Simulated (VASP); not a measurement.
The system is Rh.

```
CELL_PARAMETERS angstrom
-1.53523 1.53523 1.53523
1.53523 -1.53523 1.53523
1.53523 1.53523 -1.53523
ATOMIC_POSITIONS crystal
Rh 0.00000 0.00000 0.00000
```

This isn't the form of Rh at room conditions, which is fcc.

Base run:

- Program: VASP 6.6.1
- Functional: r2SCAN
- Potentials or basis: VASP PAW PBE potentials, release 64 (Rh_pv)
- Cutoff: 520 eV
- k mesh: 16 × 16 × 16
- Occupations: fermi-dirac, width 0.05 eV
- Spin: no spin polarisation

Its results: band gap on the k mesh none (metal or under the smearing width); pressure -4.9 GPa.

Task: The run is repeated on the same cell with these changes: functional from r2SCAN to PBE; further incar settings from ALGO = Normal; EDIFF = 1e-06; NBANDS = 14 to ALGO = Fast; EDIFF = 1e-06; NBANDS = 14. What comes out?

Result: Band gap on the k mesh none (metal or under the smearing width); pressure 0.0 GPa.

Caveats: the PAW data sets were made with another functional, which shifts forces and pressure a little (some runs).

Wall-clock times: PBE single point, 11 s; r2SCAN single point, 38 s. They ran on one MPI rank of Intel Xeon 6975P-C (Granite Rapids). Launch command: `mpirun -np 1 vasp_std > vasp.out`. This isn't a like-for-like benchmark. The hosts were shared, so the times are rough.
